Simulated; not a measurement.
# Equation of state of palladium, bcc

All numbers below come from DFT, r2SCAN, plane waves (500 eV) with PAW, scalar-relativistic. (PAW data from PBE, frozen cores regenerated.)

The cell is scaled uniformly from the relaxed one, with fractional coordinates and shape fixed. Energies are extrapolated to zero smearing, pressures are those at the given smearing. Magnetic state: non-magnetic.

```csv
V (Å³/atom),E − E₀ (meV/atom),P (GPa)
13.223,160.8,32.83
13.824,65.0,19.02
14.425,14.9,8.34
15.026,0.0,0.09
15.627,12.3,-6.26
16.228,45.7,-11.14
16.829,95.0,-14.85
```

Fit a third-order Birch-Murnaghan equation.

V₀ = 15.03 Å³/atom, B₀ = 180 GPa, B₀′ = 5.5.

Time and hardware: 7 timed runs behind this (r2SCAN equation of state) took 12 to 20 s of wall time each (median 14 s), on one thread of Intel Xeon Platinum 8259CL (Skylake/Cascade Lake). Shared hosts; development build.
